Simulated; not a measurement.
# Ag started on a Ga site in zincblende GaN, 64 atoms, charge −1

These are results of DFT, PBEsol, PAW, plane waves, not measurements.

Command:

```sh
dft run in.yaml --threads 8 --pin off --max-ram 118750MiB --runs-dir r --events-out ev --progress --plain --backend cuda --devices 0,
```

The input less its lattice and atoms (starting moments on atoms near the defect: 1 μB in all):

```yaml
crystal:
  symmetry: { detect: false }
kpoints:
  mp_grid: { grid: [1, 1, 1], shift: [0.25, 0.25, 0.25] }
hamiltonian:
  xc: pbesol
total_charge: -1
magnetization:
  spin_polarized: true
scf:
  occupations: { method: fermi_dirac, width: 0.01 }
relax:
  f_tol: 0.03
  max_steps: 80
  escape_saddle: false
  adjacent_minimum: "off"
output:
  forces: true
  eigenvalues: true
  populations: true
  charged_corrections: { epsilon: 9.7 }
```

Start:

```xyz
64
Lattice="8.9962 0.0000 0.0000 0.0000 8.9962 0.0000 0.0000 0.0000 8.9962" Properties=species:S:1:pos:R:3 pbc="T T T"
Ga    0.0218    8.9838    8.9778
Ga    8.9914    0.0035    4.5152
Ga    0.0046    4.4797    8.9821
Ga    8.9940    4.4747    4.4963
Ga    4.5029    0.0472    0.0098
Ga    4.4920    0.0002    4.4996
Ga    4.4823    4.5404    8.9950
Ga    2.2516    2.2839    0.0050
Ga    2.2155    2.2622    4.5060
Ga    2.2371    6.7396    0.0054
Ga    2.2426    6.7292    4.4978
Ga    6.7269    2.2763    0.0002
Ga    6.7743    2.2089    4.5360
Ga    6.7768    6.7731    0.0278
Ga    6.7583    6.7626    4.5200
Ga    2.2847    8.9917    2.2503
Ga    2.2380    0.0219    6.7040
Ga    2.2671    4.5092    2.2851
Ga    2.2543    4.4934    6.7294
Ga    6.7464    0.0015    2.2277
Ga    6.7414    8.9641    6.7183
Ga    6.7419    4.5142    2.2725
Ga    6.6954    4.5140    6.7215
Ga    8.9749    2.2212    2.2355
Ga    0.0222    2.2510    6.7723
Ga    8.9614    6.7737    2.2227
Ga    8.9917    6.7434    6.7452
Ga    4.5191    2.2379    2.2994
Ga    4.4812    2.2442    6.7766
Ga    4.5084    6.7286    2.2729
Ga    4.5226    6.7581    6.7381
Ag    4.5145    4.5094    4.5167
N     1.1369    1.1298    1.1190
N     1.0889    1.1206    5.6470
N     1.1406    5.6375    1.1212
N     1.1097    5.6342    5.6476
N     5.6513    1.1226    1.1279
N     5.6044    1.1613    5.5677
N     5.6431    5.6130    1.1348
N     5.6028    5.6117    5.6082
N     3.3872    3.3816    1.1332
N     3.4097    3.3652    5.6403
N     3.3323    7.8758    1.1343
N     3.3441    7.8779    5.6395
N     7.8767    3.3742    1.1325
N     7.8743    3.3517    5.6169
N     7.8497    7.8329    1.1634
N     7.8633    7.8965    5.6603
N     3.3841    1.1453    3.3730
N     3.3978    1.0946    7.8603
N     3.3336    5.6120    3.3513
N     3.3134    5.6460    7.8789
N     7.8556    1.1214    3.3718
N     7.8605    1.1441    7.8226
N     7.8845    5.6156    3.3844
N     7.8315    5.6126    7.8353
N     1.1067    3.3525    3.3801
N     1.1307    3.3458    7.8415
N     1.1360    7.8617    3.3677
N     1.1381    7.8933    7.8960
N     5.6437    3.3768    3.3350
N     5.6213    3.3656    7.8891
N     5.6051    7.8608    3.3822
N     5.6418    7.8786    7.8703
```

Steps:

```json
{"step": "start", "energy less the first (eV)": "0.000", "largest force component (eV/Å)": "3.588"}
{"step": "1", "energy less the first (eV)": "-1.828", "largest force component (eV/Å)": "1.510"}
{"step": "2", "energy less the first (eV)": "-2.369", "largest force component (eV/Å)": "0.189"}
{"step": "3", "energy less the first (eV)": "-2.372", "largest force component (eV/Å)": "0.161"}
{"step": "4", "energy less the first (eV)": "-2.385", "largest force component (eV/Å)": "0.027"}
```

A structure on the way, about -1.83 eV from the start:

```xyz
64
Lattice="8.9962 0.0000 0.0000 0.0000 8.9962 0.0000 0.0000 0.0000 8.9962" Properties=species:S:1:pos:R:3 pbc="T T T"
Ga    0.0243    8.9906    8.9796
Ga    0.0027    0.0115    4.5103
Ga    0.0010    4.4848    0.0001
Ga    8.9825    4.4892    4.4917
Ga    4.4930    0.0272    0.0005
Ga    4.5000    0.0063    4.4983
Ga    4.4920    4.5109    0.0079
Ga    2.2353    2.2630    0.0092
Ga    2.2197    2.2432    4.4947
Ga    2.2466    6.7410    8.9941
Ga    2.2334    6.7536    4.4853
Ga    6.7284    2.2654    0.0021
Ga    6.7658    2.2156    4.5293
Ga    6.7677    6.7658    0.0179
Ga    6.7656    6.7700    4.5169
Ga    2.2635    8.9858    2.2397
Ga    2.2462    0.0016    6.7251
Ga    2.2367    4.5129    2.2432
Ga    2.2420    4.4989    6.7560
Ga    6.7465    0.0051    2.2344
Ga    6.7635    8.9733    6.7479
Ga    6.7441    4.5032    2.2481
Ga    6.7433    4.5215    6.7630
Ga    8.9820    2.2408    2.2482
Ga    0.0047    2.2457    6.7666
Ga    8.9745    6.7665    2.2312
Ga    0.0028    6.7363    6.7384
Ga    4.4981    2.2274    2.2590
Ga    4.4835    2.2277    6.7764
Ga    4.5021    6.7553    2.2487
Ga    4.5197    6.7792    6.7680
Ag    4.5153    4.5110    4.5195
N     1.1164    1.1289    1.1298
N     1.1058    1.1128    5.6474
N     1.1139    5.6433    1.1008
N     1.1190    5.6282    5.6292
N     5.6377    1.1052    1.1134
N     5.6251    1.1299    5.6037
N     5.6308    5.6246    1.1249
N     5.6817    5.6889    5.7004
N     3.3630    3.3706    1.1184
N     3.3209    3.3002    5.6974
N     3.3464    7.8855    1.1160
N     3.3609    7.8787    5.6279
N     7.8815    3.3653    1.1207
N     7.8720    3.3636    5.6206
N     7.8630    7.8536    1.1446
N     7.8825    7.8988    5.6463
N     3.3729    1.1238    3.3610
N     3.3768    1.1000    7.8763
N     3.2784    5.6812    3.2787
N     3.3518    5.6318    7.8870
N     7.8682    1.1181    3.3715
N     7.8691    1.1367    7.8627
N     7.8717    5.6238    3.3716
N     7.8761    5.6277    7.8747
N     1.1129    3.3682    3.3815
N     1.1126    3.3496    7.8639
N     1.1132    7.8832    3.3677
N     1.1244    7.8769    7.8847
N     5.6878    3.2997    3.2777
N     5.6237    3.3637    7.8807
N     5.6142    7.8696    3.3771
N     5.6436    7.8929    7.8894
```

End:

```xyz
64
Lattice="8.9962 0.0000 0.0000 0.0000 8.9962 0.0000 0.0000 0.0000 8.9962" Properties=species:S:1:pos:R:3 pbc="T T T"
Ga    8.9931    0.0002    0.0004
Ga    8.9949    0.0020    4.5024
Ga    8.9947    4.5022    0.0020
Ga    8.9933    4.4990    4.4999
Ga    4.4978    0.0019    0.0025
Ga    4.4952    0.0000    4.4996
Ga    4.4954    4.4988    0.0005
Ga    2.2432    2.2469    8.9913
Ga    2.2351    2.2362    4.4992
Ga    2.2442    6.7482    0.0050
Ga    2.2454    6.7529    4.4955
Ga    6.7454    2.2487    0.0049
Ga    6.7492    2.2432    4.5017
Ga    6.7485    6.7504    8.9909
Ga    6.7527    6.7603    4.5132
Ga    2.2427    8.9901    2.2465
Ga    2.2436    0.0048    6.7489
Ga    2.2368    4.5009    2.2389
Ga    2.2462    4.4961    6.7521
Ga    6.7454    0.0049    2.2481
Ga    6.7492    8.9897    6.7515
Ga    6.7477    4.5008    2.2456
Ga    6.7511    4.5133    6.7582
Ga    8.9904    2.2492    2.2496
Ga    0.0001    2.2489    6.7476
Ga    0.0002    6.7470    2.2488
Ga    8.9897    6.7489    6.7499
Ga    4.4886    2.2325    2.2331
Ga    4.4959    2.2386    6.7602
Ga    4.4941    6.7589    2.2416
Ga    4.5078    6.7616    6.7611
Ag    4.5131    4.5094    4.5179
N     1.1191    1.1247    1.1248
N     1.1045    1.1098    5.6273
N     1.1050    5.6263    1.1098
N     1.1212    5.6250    5.6254
N     5.6240    1.1105    1.1098
N     5.6240    1.1187    5.6284
N     5.6232    5.6272    1.1204
N     5.7602    5.7700    5.7678
N     3.3650    3.3695    1.1174
N     3.2485    3.2358    5.7408
N     3.3675    7.8892    1.1084
N     3.3676    7.8779    5.6277
N     7.8818    3.3720    1.1146
N     7.8713    3.3728    5.6269
N     7.8705    7.8740    1.1260
N     7.8923    7.8936    5.6278
N     3.3648    1.1163    3.3693
N     3.3668    1.1082    7.8904
N     3.2491    5.7413    3.2409
N     3.3687    5.6267    7.8770
N     7.8829    1.1133    3.3720
N     7.8706    1.1262    7.8747
N     7.8712    5.6263    3.3735
N     7.8912    5.6266    7.8938
N     1.1174    3.3711    3.3712
N     1.1074    3.3717    7.8860
N     1.1062    7.8863    3.3718
N     1.1212    7.8731    7.8739
N     5.7261    3.2427    3.2471
N     5.6236    3.3715    7.8781
N     5.6239    7.8790    3.3712
N     5.6252    7.8957    7.8964
```

The calculation finished and met its thresholds.

Time: 9.2 s of wall time on one NVIDIA GB300 with 8 processor threads, on a host shared with other runs; peak host memory 1.9 GiB.

Task: How much energy did the relaxation gain, and which atom moved most?

Result: 2.39 eV in 4 steps, from a start with small random displacements; atom 40 (N) moved 0.27 Å, the median atom 0.03 Å (drift of the whole cell removed).

The moment started at 1 μB and ended at 1.0 μB; no other spin state is shown. The one k point has no symmetry partners, which can distort the end along one axis.
